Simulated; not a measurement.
Elements on the sites of an ideal hcp lattice, at a guessed lattice constant:

```xyz
16
Lattice="2.7399 -4.7456 0.0000 2.7399 4.7456 0.0000 0.0000 0.0000 8.7676" Properties=species:S:1:pos:R:3 pbc="T T T"
Al    2.7399    1.5819    1.0960
Al    4.1098   -0.7909    1.0960
Al    2.7399   -1.5819    3.2879
Al    1.3699    0.7909    3.2879
Al    4.1098    0.7909    3.2879
Al    4.1098    0.7909    7.6717
Al    2.7399    3.1637    3.2879
Al    2.7399    3.1637    7.6717
Cu    1.3699   -0.7909    1.0960
Cu    1.3699   -0.7909    5.4798
Cu    2.7399   -3.1637    1.0960
Cu    2.7399   -3.1637    5.4798
Cu    2.7399    1.5819    5.4798
Cu    4.1098   -0.7909    5.4798
Cu    2.7399   -1.5819    7.6717
Cu    1.3699    0.7909    7.6717
```

Cell and atoms were relaxed without symmetry on coarser meshes and computed once more. These are results of DFT PBE, scalar-relativistic, plane waves, PAW, not measurements.

Settings: cutoff 420 eV, Γ-centred mesh 7×7×4 on the computed 16-atom cell, Gaussian smearing of 0.10 eV; no spin polarisation.

The relaxation ran on 3×3×2 (shifted) and then 4×5×3 k points with a smearing of 0.1 eV, from sites shaken by 0.02 Å.

**Question.** What does the relaxation give?

**Answer.** A volume of 13.74 Å³/atom and no gap on the mesh. It lies 0.10 eV/atom below the elements' standard states (static lattices, no corrections for gases). The atoms leave their sites by 0.08 Å (root mean square) and 0.15 Å at most, and the cell stretches by up to 1.7 % at fixed volume.

```yaml
crystal:
  lattice:
    - [2.73097, -4.76126, -0.00130]
    - [2.63526, 4.70554, -0.03459]
    - [-0.05557, -0.02997, 8.65504]
  atoms:
    - { symbol: Al, position: [0.32853, 0.65948, 0.11849] }
    - { symbol: Al, position: [0.82853, 0.65949, 0.11849] }
    - { symbol: Al, position: [0.66137, 0.32435, 0.37830] }
    - { symbol: Al, position: [0.16137, 0.32435, 0.37830] }
    - { symbol: Al, position: [0.66318, 0.82827, 0.38932] }
    - { symbol: Al, position: [0.67166, 0.84565, 0.85836] }
    - { symbol: Al, position: [0.16318, 0.82828, 0.38932] }
    - { symbol: Al, position: [0.17166, 0.84565, 0.85836] }
    - { symbol: Cu, position: [0.32556, 0.15167, 0.12744] }
    - { symbol: Cu, position: [0.33649, 0.17601, 0.62382] }
    - { symbol: Cu, position: [0.82555, 0.15166, 0.12744] }
    - { symbol: Cu, position: [0.83650, 0.17601, 0.62382] }
    - { symbol: Cu, position: [0.33099, 0.66438, 0.62460] }
    - { symbol: Cu, position: [0.83099, 0.66437, 0.62460] }
    - { symbol: Cu, position: [0.67018, 0.34201, 0.87589] }
    - { symbol: Cu, position: [0.17018, 0.34201, 0.87588] }
```

The final mesh leaves forces up to 0.06 eV/Å and stresses up to 1.2 GPa: the relaxation ran on a coarser mesh, so the cell's shape, its bonds and its energy belong partly to that mesh.

Cost: 2 runs of about 15 core-minutes in all (earlier runs that led there not counted), on Intel Xeon Processor @ 2.50GHz (Skylake/Cascade Lake) (shared hosts).